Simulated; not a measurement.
All numbers below come from DFT PBE, scalar-relativistic, plane waves, PAW. All cells share a 420 eV cutoff and Γ-centred k meshes spaced at most about 0.3 Å⁻¹ (2π included). No spin polarisation.

These are static total energies at zero pressure.

Two relaxed structures of BaHf2O5:

A. Space group Cmcm (No. 63), orthorhombic, a = 3.799 Å, b = 12.321 Å, c = 11.644 Å. Ba is surrounded by 6 O at 2.54–2.75 Å, 4 Hf at 3.68 Å, 2 Ba at 3.80 Å, 2 Hf at 3.94 Å, 4 O at 4.09 Å and 2 Hf at 4.28 Å; Hf has 5 O at 1.96–2.14 Å, 1 O at 3.16 Å, 1 Hf at 3.16 Å, 2 Ba at 3.68 Å, 2 Hf at 3.80 Å, 1 Ba at 3.94 Å, 1 Hf at 4.09 Å, 9 O at 4.21–4.36 Å, 1 Ba at 4.28 Å and 2 Hf at 4.35 Å; O on a site of symmetry m is surrounded by 1 Hf at 1.96 Å, 1 Hf at 2.12 Å and 1 Ba at 2.54 Å; around O on a second site of symmetry m lie 2 Hf at 2.06 Å and 1 Ba at 2.75 Å; O on a site of symmetry m2m is surrounded by 2 Hf at 2.14 Å and 2 Ba at 2.61 Å.

B. Space group Cmmm (No. 65), orthorhombic, a = 4.198 Å, b = 13.352 Å, c = 4.113 Å. Ba has 8 O at 2.81–2.94 Å, 4 O at 3.15 Å and 8 Hf at 3.61 Å; Hf is surrounded by 6 O at 2.07–2.19 Å, 2 Hf at 3.25 Å and 4 Ba at 3.61 Å; O on a site of symmetry m2m is surrounded by 2 Hf at 2.07 Å, 2 O at 2.77 Å and 2 Ba at 2.81 Å; O on a site of symmetry mmm is surrounded by 2 Hf at 2.10 Å, 4 O at 2.77 Å and 4 Ba at 2.94 Å; O on a second site of symmetry m2m is surrounded by 3 Hf at 2.12–2.19 Å, 6 O at 2.83–2.98 Å and 2 Ba at 3.15 Å.

**Question.** Which is lower in energy, and by how much?

**Answer.** B is lower, by 97 meV/atom. A has space group Cmcm (No. 63), 17.0 Å³/atom and a gap of 3.87 eV on its mesh; B has space group Cmmm (No. 65), 14.4 Å³/atom and a gap of 3.28 eV. Counting O atoms around Ba and Hf (those within 1.25 times the shortest such distance or 1.15 times the sum of covalent radii), A has Ba 6, Hf 5 and B has Ba 12, Hf 6. The denser one is the lower, and pressure would at first widen the difference. Both come from invented guesses.

These runs have no spin–orbit coupling, which can matter for Hf. Kohn–Sham gaps at this level usually fall short of measured ones. Cells relaxed within their symmetry can be saddle points.
